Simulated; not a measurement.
System: CsNiCl₃, a cell derived from the structure in space group 194 by a strain and random displacements, 10 atoms in the cell.

Computed with PBE, plane waves, PAW datasets (generated hard set) in a development build.

Cutoff 700 eV; k-mesh 2×2×2 Γ-centred; Fermi–Dirac smearing of 0.15 eV; starting moments Ni3 -2, Ni4 2 μB; no spin–orbit coupling.

```
Cs Ni Cl
1.0
     0.08306   -0.02861    5.90733
     7.25498    0.08482    0.10080
    -3.55403    6.06603   -0.08047
Cs Ni Cl
2 2 6
Direct
  0.64365 0.75943 0.49873
  0.14662 0.42078 0.85251
  0.87847 0.09572 0.16336
  0.38339 0.11066 0.18325
  0.14186 0.94247 0.87969
  0.64996 0.25153 0.02131
  0.62880 0.79189 0.01474
  0.13264 0.39336 0.31290
  0.63880 0.23618 0.47668
  0.13357 0.95716 0.35185
```

(1) Would the cell expand or shrink if it were free to relax?

(2) Which atom feels the largest force? Give all forces.

(3) What net moment does the cell keep?

## Answers

(1) The pressure is 2.07 GPa, so at these settings the cell is compressed and would expand.

(2) Ni3, 0.896 eV/Å.

```tsv
atom	Fx (eV/Å)	Fy (eV/Å)	Fz (eV/Å)	moment (μB)
Cs1	-0.023	0.052	-0.022	0.00
Cs2	0.259	-0.129	-0.028	0.00
Ni3	-0.644	0.490	0.385	-1.43
Ni4	-0.586	-0.184	0.167	1.43
Cl5	0.019	-0.468	-0.103	0.00
Cl6	0.335	-0.321	-0.559	-0.01
Cl7	0.056	0.058	0.160	-0.01
Cl8	0.238	0.517	-0.069	0.00
Cl9	0.241	0.256	-0.011	0.00
Cl10	0.105	-0.271	0.081	0.01
```
Site moments are counted near each atom and needn't add up to the net moment.

(3) -0.01 μB per cell.

The stress includes the program's correction for the finite plane-wave basis.

The k-mesh is coarse, so these values belong to this mesh and can lie far from the converged ones. One magnetic order was tried; another may lie lower.
